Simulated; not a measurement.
Input and command of a calculation (plane waves; scalar-relativistic PAW potentials unless the input names others):

```yaml
crystal:
  lattice:
    - [1.2001033764, 0.6928800074, 4.3353884137]
    - [-1.2001033764, 0.6928800074, 4.3353884137]
    - [0.0, -1.3857600148, 4.3353884137]
  atoms:
    - { symbol: Li, position: [0.0, 0.0, 0.0], spin: 2.0 }
    - { symbol: Be, position: [0.5, 0.5, 0.5] }
basis:
  ecutwfc: 420
kpoints:
  mp_grid: { grid: [24, 24, 24] }
hamiltonian:
  xc: pbe
scf:
  occupations: { method: gaussian, width: 0.1 }
  max_iter: 60
output:
  forces: true
  eigenvalues: true
  stress: true
```

```bash
dft run input.yaml --threads 1 --pin off --max-ram 2560MiB --backend cpu --events-out ev --progress --plain --runs-dir out
```

**Question.** Will this input run?

**Answer.** The program refuses it, because of a moment without spin polarisation (crystal.atoms[0].spin: not typed → 2.0). Without that key it is accepted.

Abridged log:
```
Error: inconsistent input (magnetization.spin_polarized): false but per-atom `spin:`, `per_species`, `initial_magnetization`, `magnetic_field`, or `spin_locking` is set
```